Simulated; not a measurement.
**Ga2SbAs: a single-point run**

Wanted: a converged single-point run for Ga2SbAs, and a check of what comes out. The structure is shown as the input types it. The cell is built on a prototype (ordering on wurtzite) and needn't be the phase found in nature.

Computed with an electronic-structure code (density functional or hybrid calculation with the settings of its input, plane waves, unless a step's input says otherwise).

5 further runs of the same task are left out: 1 for a known fault of the program, 4 that didn't finish.

## Step 1: Starting point

Symmetry: P3m1, No. 156, trigonal system. Conventional cell: a = 4.165 Å, b = 4.165 Å, c = 6.870 Å, α = 90.00°, β = 90.00°, γ = 120.00°. Around As (site symmetry 3m) lie 4 Ga at 2.46 to 2.52 Å. Sb (site symmetry 3m) is surrounded by 4 Ga at 2.60 to 2.66 Å. Around Ga (site symmetry 3m) lie 1 As at 2.46 Å and 3 Sb at 2.60 Å. Ga (site symmetry 3m) has 3 As at 2.52 Å and 1 Sb at 2.66 Å as nearest neighbours.

As a file:

```cif
data_structure
_symmetry_space_group_name_H-M 'P 1'
_symmetry_Int_Tables_number 1
_cell_length_a 4.1654
_cell_length_b 4.1654
_cell_length_c 6.8698
_cell_angle_alpha 90.000
_cell_angle_beta 90.000
_cell_angle_gamma 120.000
_cell_volume 103.23
loop_
_atom_site_label
_atom_site_type_symbol
_atom_site_fract_x
_atom_site_fract_y
_atom_site_fract_z
_atom_site_occupancy
As1 As 0.66667 0.33333 0.99939 1
Sb1 Sb 0.33333 0.66667 0.49858 1
Ga1 Ga 0.66667 0.33333 0.64068 1
Ga2 Ga 0.33333 0.66667 0.11135 1
```

## Step 2: The run

The input, input.yaml:

```yaml
crystal:
  lattice:
    - [4.1654452396, 0.0, 0.0]
    - [-2.0827226198, 3.6073813955, 0.0]
    - [0.0, 0.0, 6.8697822338]
  atoms:
    - { symbol: As, position: [0.6666666667, 0.3333333333, -0.0006127987] }
    - { symbol: Sb, position: [0.3333333333, 0.6666666667, 0.4985818675] }
    - { symbol: Ga, position: [0.6666666667, 0.3333333333, 0.6406815921] }
    - { symbol: Ga, position: [0.3333333333, 0.6666666667, 0.1113493391] }
kpoints:
  mp_grid: { grid: [6, 6, 4] }
hamiltonian:
  xc: pbe
scf:
  occupations: { method: cold, width: 1.5 }
  n_extra_bands: 5
output:
  forces: true
  stress: true
  eigenvalues: true
```

Launch:

```
$ dft run input.yaml --threads 4 --pin off --max-ram 3686MiB --backend cpu --events-out ev --progress --plain --runs-dir out
```

What happens when this is run?

The program finished normally. Convergence says nothing about whether the input makes sense.

The suspect setting: scf.occupations.width is 1.5. Occupations are smeared over electronvolts, wider than many features of the bands.

The test: set scf.occupations.width to 0.05.

Of two timed runs behind this (inputs of 4 atoms), the shorter took 1.1 s of wall time and the longer 1.3 s, on 4 threads of Intel Xeon 6975P-C (Granite Rapids). The hosts were shared, and the program was a development build.
